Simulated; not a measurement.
# Al₃B₂W under compression: one row to predict

It was reached by relaxing an invented guess, and it needn't be the stable form of this composition.

Computed with an electronic-structure code, DFT PBE, scalar-relativistic, plane waves, PAW. Plane waves to 420 eV, a 10×10×6 mesh through Γ for the 6-atom cell and 0.10 eV Gaussian smearing; no spin polarisation.

```
Al B W
1.0
     4.63931   -1.61837    0.00000
     4.63931    1.61837    0.00000
    -3.97472    0.00000    4.83574
Al B W
3 2 1
Direct
  0.58210 0.58210 0.84811
  0.42345 0.42345 0.15479
  0.17955 0.17955 0.59011
  0.88218 0.88218 0.84226
  0.10920 0.10920 0.15112
  0.82351 0.82351 0.41362
```

The cell was set to several volumes, with shape and atoms relaxed at each where symmetry leaves them free. Pressure is positive in compression, and energies count from the lowest row. No row has a gap on its mesh.

| row | V (Å³/atom) | P (GPa) | ΔE (meV/atom) |
| --- | --- | --- | --- |
| 1 | 10.650 | 27.19 | 110.2 |
| 2 | 11.013 | 18.70 | 58.5 |
| 3 | 11.376 | ? | ? |
| 4 | 11.739 | 5.27 | 5.8 |
| 5 | 12.102 | -0.01 | 0.0 |
| 6 | 12.466 | -4.45 | 5.2 |
| 7 | 12.829 | -8.21 | 19.7 |
| 8 | 13.313 | -12.25 | 50.9 |

Question: Find B = −V·ΔP/ΔV from rows 4 and 6 and from rows 1 and 2, and from the two its slope B′ and its value B0 at zero pressure.

Answer: Rows 4 and 6 give −(11.739 + 12.466)/2 × (-4.45 − (5.27))/(12.466 − 11.739) = 161.8 GPa at a mean pressure of 0.41 GPa. Rows 1 and 2 give −(10.650 + 11.013)/2 × (18.70 − (27.19))/(11.013 − 10.650) = 253.3 GPa at a mean pressure of 22.95 GPa. So B′ = (253.3 − 161.8)/(22.95 − (0.41)) = 4.06 and B0 = 161.8 − 4.06 × (0.41) = 160.1 GPa. A third-order Birch–Murnaghan fit to all the energies gives B0 = 160.5 GPa and B′ = 4.4.

Question: Estimate the pressure and energy of row 3.

Answer: From row 5, V0 = 12.102 × (1 + (-0.01)/160.1) = 12.101 Å³/atom. Murnaghan's form P = (B0/B′)·[(V0/V)^B′ − 1] gives (160.1/4.06) × [(12.101/11.376)^4.06 − 1] = 11.24 GPa; the computed pressure is 11.45 GPa, so the estimate is off by -0.21 GPa. The work of compression from row 4, with the mean of the two pressures, gives ΔE = 5.8 + (11.24 + 5.27)/2 × (11.739 − 11.376)/160.2 × 1000 = 24.5 meV/atom (1 eV/Å³ = 160.2 GPa); the computed value is 24.5 meV/atom.

These runs have no spin–orbit coupling, which can matter for W. The cell is a metal run without spin; a magnetic state may lie lower. All volumes keep the k mesh of the relaxed cell. A later test with randomly moved atoms came back to the same energy, though modes that don't fit the test's cell weren't probed.

Wall-clock times with 6 atoms in the input, where recorded: PBE cell relaxation (2 runs), 65 s to 2.2 min each; PBE fixed-volume relaxation (7 runs), 2.4 to 3 min each. They ran on one thread of Arm Neoverse V2. Launch command: `dft run input.yaml --threads 1 --pin off --max-ram 2560MiB --backend cpu --events-out ev --progress --plain --runs-dir out`. The times give a sense of scale, and aren't a controlled comparison. The hosts were shared with other jobs. The program was a development build.
